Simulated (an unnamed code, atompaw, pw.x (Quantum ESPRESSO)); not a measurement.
# pw.x on fcc Ra: one setting changed

Potential: PAW, atompaw 4.2.0.5, PBEsol; core [Xe] 4f14 5d10, reference 6s2 6p6 6d0 7s2 7p0; waves: 6s (bound): rc 2.45 bohr; 7s (bound): rc 3.00 bohr; 6p (bound): rc 3.00 bohr; 7p (bound, empty): rc 3.00 bohr; 6d (bound, empty): rc 3.00 bohr; 6d channel at 5.05 Ry: rc 3.00 bohr; local part: bessel scheme, radius 2.70 bohr; core correction: smooth core density matched at 2.50 bohr; augmentation: sinc compensation charge, radius 2.70 bohr; PAW radius 3.00 bohr; waves and projectors: custom rrkj vanderbiltortho.

The reference run (k-mesh 9³, cutoffs 40/400 Ry, Fermi–Dirac 0.01 Ry, mixing_beta 0.4, conv_thr 1e-9, no spin) gives -0.24 GPa at 68.232 Å³/atom, where all-electron LAPW gives -0.33 GPa. This run, with its own iteration cap, changes k-mesh points per axis to 1, a wrong or extreme entry chosen on purpose.

```
&control
  calculation='scf', prefix='x', pseudo_dir='./', outdir='./tmp', tstress=.true., disk_io='none'
/
&system
  ibrav=0, nat=1, ntyp=1, ecutwfc=40, ecutrho=400, nbnd=12,
  occupations='smearing', smearing='fd', degauss=0.01
/
&electrons
  conv_thr=1e-09, mixing_beta=0.4, electron_maxstep=70
/
ATOMIC_SPECIES
Ra 1.0 Ra.UPF
CELL_PARAMETERS angstrom
  0.00000000 3.24329188 3.24329188
  3.24329188 0.00000000 3.24329188
  3.24329188 3.24329188 0.00000000
ATOMIC_POSITIONS crystal
Ra 0.0000 0.0000 0.0000
K_POINTS automatic
1 1 1 0 0 0
```

```bash
pw.x < Ra.scf.in > Ra.scf.out
```

How does the run end?

It converges in 12 iterations; the free energy moves by -3.02 eV/atom and the pressure by +5.43 GPa. The result is not a property of the crystal.

```
Message from routine setup:
     using ibrav=0 with symmetry is DISCOURAGED, use correct ibrav instead
     lattice parameter (alat)  =       8.6676  a.u.
     unit-cell volume          =     460.4524 (a.u.)^3
     number of electrons       =        10.00
     number of Kohn-Sham states=           12
     kinetic-energy cutoff     =      40.0000  Ry
     charge density cutoff     =     400.0000  Ry
     scf convergence threshold =      1.0E-09
     Exchange-correlation= SLA PW PSX PSC
     number of k points=     1  Fermi-Dirac smearing, width (Ry)=  0.0100
     iteration #  1     ecut=    40.00 Ry     beta= 0.40
     total energy              =    -898.57896353 Ry
     estimated scf accuracy    <       0.00178625 Ry
     iteration #  2     ecut=    40.00 Ry     beta= 0.40
     total energy              =    -898.57901470 Ry
     estimated scf accuracy    <       0.00051689 Ry
     iteration #  3     ecut=    40.00 Ry     beta= 0.40
     total energy              =    -898.57908437 Ry
     estimated scf accuracy    <       0.00001712 Ry
     [... 6 iterations left out ...]
     iteration # 10     ecut=    40.00 Ry     beta= 0.40
     total energy              =    -898.57909651 Ry
     estimated scf accuracy    <          5.3E-09 Ry
     iteration # 11     ecut=    40.00 Ry     beta= 0.40
     total energy              =    -898.57909651 Ry
     estimated scf accuracy    <          1.1E-09 Ry
     iteration # 12     ecut=    40.00 Ry     beta= 0.40
     the Fermi energy is     5.0573 ev
!    total energy              =    -898.57909651 Ry
     estimated scf accuracy    <          7.3E-10 Ry
     smearing contrib. (-TS)   =      -0.00000000 Ry
     convergence has been achieved in  12 iterations
          total   stress  (Ry/bohr**3)                   (kbar)     P=       51.99
     Message from routine punch:
     Nothing written, as per user request (disk_io='none')
```

The run took about 20 s on one core of a shared host (Intel(R) Xeon(R) Platinum 8259CL CPU @ 2.50GHz, 96 threads, 755 GiB, load 54).

Quantum ESPRESSO was version 7.5.
